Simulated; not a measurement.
KH (CsCl type), relaxed with r2SCAN. The symmetry is Pm-3m (No. 221, cubic); conventional cell a = 3.364 Å, 19.04 Å³ an atom. K is surrounded by 8 H at 2.91 Å; H is surrounded by 8 K at 2.91 Å.

The axes x, y and z are those of this cell:
```xyz
2
Lattice="3.3644 0.0000 0.0000 0.0000 3.3644 0.0000 0.0000 0.0000 3.3644" Properties=species:S:1:pos:R:3 pbc="T T T"
K     0.0000    0.0000    0.0000
H     1.6822    1.6822    1.6822
```

Unstrained: The PBE gap is indirect, 2.251 eV (R to X), below the direct gap of 3.646 eV at R. The r2SCAN gap is indirect, 2.809 eV (R to X), below the direct gap of 4.152 eV at R. With HSE06 the valence top lies at R and the conduction bottom at X, 3.195 eV higher; the smallest vertical gap, at R, is 4.713 eV. Meshes: PBE 8×8×8, r2SCAN 8×8×8, HSE06 6×6×6. Strains are changes of length per length. After each strain the atoms were relaxed again with r2SCAN within the symmetry that the strain leaves, so tilts or polar shifts that break it weren't tested; points keep the names that they have in the unstrained zone. Values at 0 K without nuclear motion; spin polarisation is off, and the phase may be a hypothetical one.

Question: Apply biaxial +5.23 % in x and y, z held. How far does the gap move, against the unstrained cell?

Answer: PBE: the gap goes from 2.251 to 2.037 eV (-0.214 eV). r2SCAN: the gap goes from 2.809 to 2.576 eV (-0.233 eV). HSE06: the gap goes from 3.195 to 2.946 eV (-0.249 eV). The r2SCAN energy rises by 16.1 meV an atom.

Question: Estimate what epitaxial +5.25 % in the xy plane, free normal strain +0.99 % does to the gap.

Answer: PBE: the gap goes from 2.251 to 2.048 eV (-0.203 eV). r2SCAN: the gap goes from 2.809 to 2.586 eV (-0.223 eV). HSE06: the gap goes from 3.195 to 2.954 eV (-0.241 eV). The r2SCAN energy rises by 15.9 meV an atom.

Question: Estimate what uniaxial -1.68 % along [111], other directions held does to the gap.

Answer: PBE: the gap goes from 2.251 to 2.271 eV (+0.020 eV). r2SCAN: the gap goes from 2.809 to 2.832 eV (+0.023 eV). HSE06: the gap goes from 3.195 to 3.221 eV (+0.026 eV). The r2SCAN energy rises by 0.5 meV an atom.

The meshes of the hybrids are coarse, so their gaps aren't converged to the digits shown.

Cost: 15 timed runs behind this (inputs of 2 atoms) took 0.88 to 50 s of wall time each (median 3.4 s), on 2 to 4 threads of Arm Neoverse N1 or Intel Xeon at 2.5 GHz (Skylake/Cascade Lake). For example: PBE single point (3 runs), 0.88 to 1 s each on 4 threads; PBE band structure, 1.6 s on 2 threads; r2SCAN single point (4 runs), 2.4 to 3.4 s each on 2 to 4 threads; r2SCAN relaxation, 6.3 s on 2 threads; PBE relaxation, 6.6 s on 2 threads; HSE06 single point (4 runs), 21 to 50 s each on 2 to 4 threads. Each time covers all that its run computed. The hosts were shared, so the times are rough. The program was a development build.
